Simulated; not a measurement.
Method: DFT PBE, scalar-relativistic, plane waves, PAW. All cells share a 420 eV cutoff and Γ-centred k meshes spaced at most about 0.3 Å⁻¹ (about 0.25 or finer for metals, 2π included). No spin polarisation.

Each guess is relaxed in cell and atoms at zero pressure, on a coarse mesh first where it starts far from rest and then on a converged one. The steps can't lower the symmetry of the start, but it can rise. Energies are static (0 K, no zero-point motion).

Two unrelaxed guesses for ZrNb3N:

A.

```
Zr Nb N
1.0
     3.83064    0.00000    0.00000
     0.00000    3.83064    0.00000
     0.00000    0.00000    4.57885
Zr Nb N
1 3 1
Cartesian
  1.9153 1.9153 1.6616
  0.0000 1.9153 3.1565
  0.0000 0.0000 0.8638
  1.9153 0.0000 3.1565
  0.0000 0.0000 3.6906
```

B.

```
Zr Nb N
1.0
     4.22151    0.00000    0.00000
     0.00000    4.22151    0.00000
     0.00000    0.00000    4.22151
Zr Nb N
1 3 1
Cartesian
  0.0000 0.0000 0.0000
  0.0000 2.1108 2.1108
  2.1108 0.0000 2.1108
  2.1108 2.1108 0.0000
  2.1108 2.1108 2.1108
```

Task: Where do they end, and which end is lower?

Result: Both fall into one structure. A: P4mm at 13.4 Å³/atom → Pm-3m (antiperovskite type) at 16.5 Å³/atom; B: Pm-3m at 15.0 Å³/atom → Pm-3m (antiperovskite type) at 16.5 Å³/atom. Conventional cell: a = 4.349 Å. Around Zr lie 12 Nb at 3.08 Å; Nb has 2 N at 2.17 Å, 4 Zr at 3.08 Å and 8 Nb at 3.08 Å; N has 6 Nb at 2.17 Å.

```cif
data_structure
_symmetry_space_group_name_H-M 'P 1'
_symmetry_Int_Tables_number 1
_cell_length_a 4.3495
_cell_length_b 4.3495
_cell_length_c 4.3495
_cell_angle_alpha 90.000
_cell_angle_beta 90.000
_cell_angle_gamma 90.000
_cell_volume 82.28
loop_
_atom_site_label
_atom_site_type_symbol
_atom_site_fract_x
_atom_site_fract_y
_atom_site_fract_z
_atom_site_occupancy
Zr1 Zr 0.50000 0.50000 0.50000 1
Nb1 Nb 0.00000 0.50000 0.00000 1
Nb2 Nb 0.00000 0.00000 0.50000 1
Nb3 Nb 0.50000 0.00000 0.00000 1
N1 N 0.00000 0.00000 0.00000 1
```

Ends held by symmetry can be saddle points.
